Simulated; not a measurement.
The calculation used DFT PBE, scalar-relativistic, plane waves, PAW. Cutoff 420 eV, Γ-centred meshes of about 0.25 Å⁻¹ or finer for metals and 0.3 Å⁻¹ for insulators (2π included), Gaussian smearing. No spin polarisation.

A search over trial structures of WCl₂ gave this relaxed cell.

```yaml
crystal:
  lattice:
    - [5.23938, 0.00000, 0.07716]
    - [0.00000, 3.02102, 0.00000]
    - [-0.54815, 0.00000, 8.43190]
  atoms:
    - { symbol: W, position: [0.26110, 0.75000, 0.95336] }
    - { symbol: W, position: [0.73891, 0.25000, 0.04664] }
    - { symbol: Cl, position: [0.82860, 0.75000, 0.27491] }
    - { symbol: Cl, position: [0.17140, 0.25000, 0.72509] }
    - { symbol: Cl, position: [0.66885, 0.75000, 0.81702] }
    - { symbol: Cl, position: [0.33115, 0.25000, 0.18299] }
```

Wave vectors count in units of this cell's reciprocal vectors.

**Question.** Is this structure dynamically stable?

**Answer.** No. The phonons on a 1×2×1 q mesh of the computed 6-atom cell go imaginary, to 59i cm⁻¹ at q = (0.00, 0.00, 0.00). (Phonon run: 6×10×4 k mesh, Gaussian smearing of 0.10 eV.) With atoms moved at random and symmetry off, it falls by 59 meV/atom into P-1 (No. 2). Conventional cell: a = 3.145 Å, b = 5.714 Å, c = 8.175 Å, α = 85.6°, β = 87.0°, γ = 74.1°. W is surrounded by 5 Cl at 2.42–2.47 Å and 2 W at 2.87–2.88 Å; Cl on its first site has 2 W at 2.46 Å; Cl on its second site has 3 W at 2.42–2.47 Å.

```
W Cl
1.0
     3.14490    0.00000    0.00000
     1.56341    5.49568    0.00000
     0.42713    0.52939    8.14679
W Cl
2 4
Direct
  0.64936 0.71311 0.95596
  0.35064 0.28689 0.04404
  0.87113 0.18318 0.26965
  0.12887 0.81682 0.73035
  0.86240 0.32458 0.81907
  0.13760 0.67542 0.18094
```

Weakly bound directions are ill-defined at this level, which has no dispersion term. These runs have no spin–orbit coupling, which can matter for W. Phonons of metals hang on the k mesh and the smearing.

Wall-clock times, where recorded: PBE cell relaxation (2 runs, 6 atoms), 2.4 to 9.4 min each on 1 to 4 threads; PBE phonon run, 12 min on 3 threads. They ran on AMD EPYC (Zen 3). Launch command of the longest: `dft run input.yaml --threads 3 --pin off --max-ram 7680MiB --backend cpu --events-out ev --progress --plain --runs-dir out`. The times give a sense of scale, and aren't a controlled comparison. The hosts were shared, and the program was a development build.
